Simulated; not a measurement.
**Sb started on a Ba site next to an O vacancy in cubic perovskite BaZrO3, 39 atoms, charge −1**

All numbers come from an electronic-structure code (PAW, plane waves, no spin–orbit coupling) at the single k point (¼, ¼, ¼) without its symmetry partners. The atoms were relaxed with PBEsol in a fixed cell; other functionals are single points on those atoms unless said otherwise. The valence top and gap of the host come from its small cell on a dense mesh, with the band extrema sought between the mesh points, lined up by the mean potential, PBEsol gap 3.17 eV, r²SCAN gap 3.78 eV. The charge correction uses an assumed dielectric constant of 40.

Cell: a = 8.362 Å, b = 8.362 Å, c = 8.362 Å, α = 90.00°, β = 90.00°, γ = 90.00°.

Nearest atoms after relaxation, from the placed atom (for vacancies from the middle of the vacant sites): O at 2.43 Å, O at 2.58 Å, Zr at 2.93 Å, Zr at 2.94 Å, O at 3.18 Å, O at 3.18 Å, O at 3.22 Å, O at 3.26 Å.

Chemical potentials μ are those of reference phases of the elements at zero temperature by the same functional (the usual solids, diamond for C, grey Sn, and the molecules H2, N2, O2, F2, Cl2, Br2 and S8).

```csv
functional,E(defect) − E(host) − Σ nμ + q·E_VBM (eV),monopole (eV),alignment (eV),formation energy at E_F = VBM (eV),moment (μB),"wall time, shared host"
PBEsol,12.94,0.06,0.32,13.32,0 (no spin),55 s on NVIDIA H100 (relaxation)
r²SCAN,14.10,0.06,0.32,14.48,0 (no spin),47 s on 2 threads of EPYC 7R13
```

**Question.** How does the monopole term follow by hand for this cubic cell?

**Answer.** q²·α·e²/(4πε₀)/(2εL) with the Madelung constant α = 2.837 and e²/4πε₀ = 14.40 eV·Å: 1 × 2.837 × 14.40 / (2 × 40 × 8.362) = 0.06 eV.

r²SCAN one-electron levels near the gap (the ten most localised at most), from the host's valence top, not corrected for the charge's images:

```tsv
level (eV)	spin	filling	atoms sharing it	element of the atom with most weight
-0.25	both	2.00	15.1	spread
-0.22	both	2.00	15.3	spread
1.37	both	2.00	3.4	Sb
2.38	both	2.00	4.0	Sb
```

All elements are taken at their own reference at once; growth conditions shift these energies, within the limits that competing phases set.

The ideal cubic host may itself distort, and that gain is in these energies.

One k point and a cell of this size can leave errors of several tenths of an eV in such numbers.
